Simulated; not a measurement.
A crystal relaxed with r2SCAN has space group P-3m1 (No. 164) and a = 4.216 Å, c = 7.267 Å.

| atom | site | x | y | z |
| --- | --- | --- | --- | --- |
| Xx | 1a | 0.0000 | 0.0000 | 0.0000 |
| Zn | 2d | 0.3333 | 0.6667 | 0.6284 |
| As | 2d | 0.3333 | 0.6667 | 0.2721 |

r2SCAN gives an indirect gap of 0.718 eV, from Γ to Γ–A (0.20 of the way from Γ); the least direct gap is 0.720 eV at Γ. Least and direct gap differ so little that the kind isn't settled. The HSE06 gap is indirect, 1.14 eV (Γ to Γ–A (0.20 of the way from Γ)), below the direct gap of 1.15 eV at Γ. Least and direct gap differ so little that the kind isn't settled. Meshes: r2SCAN 12×12×4, HSE06 6×6×2.

Q: Which element is Xx?
A. Ba
B. Sr
C. Mg
D. Ca

A: B. Xx is Sr: SrZn2As2, CaAl2Si2 type. Sr has 6 As at 3.14 Å; Zn has 4 As at 2.54–2.59 Å; As has 4 Zn at 2.54–2.59 Å and 3 Sr at 3.14 Å.

Note: simulated data, non-magnetic, for a generated structure that need not be the stable one.

The runs are scalar-relativistic, without spin-orbit coupling.

Where an edge lies off the special points, it is a point of the mesh or the k point where a search put PBE's edge or least direct gap, reused for the other functionals, whose own edges may lie a little apart.

The meshes of the hybrids are coarse, so their gaps aren't converged to the digits shown.

Time and hardware: 7 timed runs behind this (inputs of 5 atoms) took 9.8 s to 2.7 min of wall time each (median 31 s), on 4 threads of AMD EPYC 7R43 (Zen 3). Among them: PBE band structure, 12 s; r2SCAN single point, 19 s; r2SCAN relaxation, 31 s; PBE relaxation, 68 s; HSE06 single point, 2.7 min. This isn't a like-for-like benchmark. The hosts were shared with other jobs. The program was a development build.
